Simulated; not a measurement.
# FeF3 (ReO3 type): which electronic and magnetic state is lowest

One table from this session's results is given with a row withheld; the runs are named, their logs left out.

Computed with an electronic-structure code (DFT PBE, scalar-relativistic, plane waves, PAW, unless a step's input says otherwise).

2 further runs of the same task are left out: 2 set aside as unsound or not needed. Runs told in other sessions of the task aren't counted.

## The structure to begin with

Symmetry: Pm-3m, No. 221, cubic system. Conventional cell: a = 3.916 Å, b = 3.916 Å, c = 3.916 Å, α = 90.00°, β = 90.00°, γ = 90.00°. Around Fe (site symmetry m-3m) lie 6 F at 1.96 Å. F (site symmetry 4/mmm) is surrounded by 2 Fe at 1.96 Å.

Coordinates:

```cif
data_structure
_symmetry_space_group_name_H-M 'P 1'
_symmetry_Int_Tables_number 1
_cell_length_a 3.9159
_cell_length_b 3.9159
_cell_length_c 3.9159
_cell_angle_alpha 90.000
_cell_angle_beta 90.000
_cell_angle_gamma 90.000
_cell_volume 60.05
loop_
_atom_site_label
_atom_site_type_symbol
_atom_site_fract_x
_atom_site_fract_y
_atom_site_fract_z
_atom_site_occupancy
Fe1 Fe 0.00000 0.00000 0.00000 1
F1 F 0.50000 0.00000 0.00000 1
F2 F 0.00000 0.00000 0.50000 1
F3 F 0.00000 0.50000 0.00000 1
```

An earlier run at PBE left this cell at 15.012 Å³/atom and -0.06 GPa (8×8×8 mesh), mesh gap 0.03 eV, spin moments in the atoms' spheres Fe 3.96; F 0.21 μB.

The first run:

input.yaml reads:

```yaml
crystal:
  lattice:
    - [3.9159483412, 0.0, 0.0]
    - [0.0, 3.9159483412, 0.0]
    - [0.0, 0.0, 3.9159483412]
  atoms:
    - { symbol: Fe, position: [0.0, 0.0, 0.0] }
    - { symbol: F, position: [0.5, 0.0, 0.0] }
    - { symbol: F, position: [0.0, 0.0, 0.5] }
    - { symbol: F, position: [0.0, 0.5, 0.0] }
basis:
  ecutwfc: 420
  ecutrho_ratio: 4
kpoints:
  mp_grid: { grid: [8, 8, 8] }
hamiltonian:
  xc: pbe
scf:
  occupations: { method: gaussian, width: 0.05 }
output:
  forces: true
  stress: true
  eigenvalues: true
```

On the command line:

```console
> dft run input.yaml --threads 2 --pin off --max-ram 2662MiB --backend cpu --events-out ev --progress --plain --runs-dir out
```

Among the steps run: No spin polarisation; Antiferromagnetic, doubled cell, propagation vector (0, 0, 1/2); Antiferromagnetic, doubled cell, propagation vector (0, 1/2, 1/2); Antiferromagnetic, doubled cell, propagation vector (1/2, 1/2, 1/2); Small parallel starting moments.

One of the session's tables, all rows but one given; the rest of the session is left out.

It belongs to the step «The magnetic starts side by side». 

```
                                                              start  from the base state (meV/atom)  gap (eV)  pressure (GPa)
                                                      ferromagnetic                             0.0      0.03           -0.06
                                               no spin polarisation                           477.7     metal          -12.29
    antiferromagnetic, doubled cell, propagation vector (0, 0, 1/2)                           -27.6      0.02           -0.72
  antiferromagnetic, doubled cell, propagation vector (0, 1/2, 1/2)                               ?         ?               ?
antiferromagnetic, doubled cell, propagation vector (1/2, 1/2, 1/2)                           -75.6      1.91           -1.89
                                    small parallel starting moments                             0.0      0.03           -0.06
```

Estimate the missing values for antiferromagnetic, doubled cell, propagation vector (0, 1/2, 1/2).

**Answer.** from the base state (meV/atom): -52.8; gap (eV): 0.93; pressure (GPa): -1.31. In the column «from the base state (meV/atom)» it lies between antiferromagnetic, doubled cell, propagation vector (1/2, 1/2, 1/2) (-75.6) and antiferromagnetic, doubled cell, propagation vector (0, 0, 1/2) (-27.6).

Propagation vectors are in units of the typed cell's reciprocal vectors.

Limits of these values: Only a few orders and starts were tried, so a lower state isn't excluded. Warnings in the runs' records: given moment on shells, stress scf threshold loose.

Run times: 9 of the runs behind this (inputs of 4 to 8 atoms) took 1.5 to 23 s of wall time each (median 9.1 s), on 2 threads of Arm Neoverse V2. For example: PBE single point (6 runs, 4 to 8 atoms), 1.5 to 23 s each; PBE relaxation (2 runs, 8 atoms), 9.7 to 10 s each. The times give a sense of scale, and aren't a controlled comparison. The hosts were shared, so the times are rough. The program was a development build.
